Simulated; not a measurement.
SiO2 on the sites of the anatase structure (relaxed group I4_1/amd), relaxed with r2SCAN: the symmetry is I4_1/amd (No. 141, tetragonal); a = 3.490 Å, c = 8.405 Å in the conventional setting, 8.53 Å³ an atom. Around Si lie 6 O at 1.76–1.78 Å; around O lie 3 Si at 1.76–1.78 Å. The primitive cell holds 6 atoms in 51.18 Å³. The calculation is spin-unpolarised, and the structure need not be a phase that has been made.

Computed values: HSE06 (6×6×6) gives a least gap of 8.38 eV and a least direct gap of 9.18 eV. PBEsol's static dielectric constant, on its own cell and averaged over directions, is 9.2.

**What is the density?** The cell holds 2 Si, 4 O: M = 2×28.085 + 4×15.999 = 120.17 u in V = 51.18 Å³. ρ = 1.66054 × M/V = 1.66054 × 120.17/51.18 = 3.899 g/cm³, for the static r2SCAN lattice.

**At what wavelength does absorption set in by HSE06, excitons left aside?** λ = 1239.84 eV nm/E: 148 nm for the least gap, where it needs phonons and is weak, and 135 nm for direct transitions. That lies in the ultraviolet, so by this gap the crystal is transparent to visible light.

**As a gate dielectric 4 nm thick, what equivalent oxide thickness and capacitance would it have, with 3.9 for amorphous SiO₂?** EOT = t × 3.9/κ = 4 × 3.9/9.2 = 1.70 nm; C/A = ε₀κ/t = 8.854 × 9.2/4 = 20.4 fF/µm². This takes the ideal crystal's mean κ, without interface layers; the tensor is anisotropic (7.4, 10.1, 10.1), so an oriented film differs.

For a response run the program warns that the ground state's bands aren't all converged, so ε∞ carries an extra error.

Time and hardware: 6 timed runs behind this took 4 to 78 s of wall time each (median 31 s), on 2 threads of AMD EPYC 7R13 (Zen 3), plus one NVIDIA H100 GPU for 2 of the runs. Of these: PBE band structure, 4 s on 2 threads; PBE relaxation, 28 s on 2 threads; r2SCAN relaxation, 34 s on 2 threads; HSE06 single point, 78 s on one NVIDIA H100 GPU, with 2 threads. Each time covers all that its run computed. The hosts were shared, and the program was a development build.
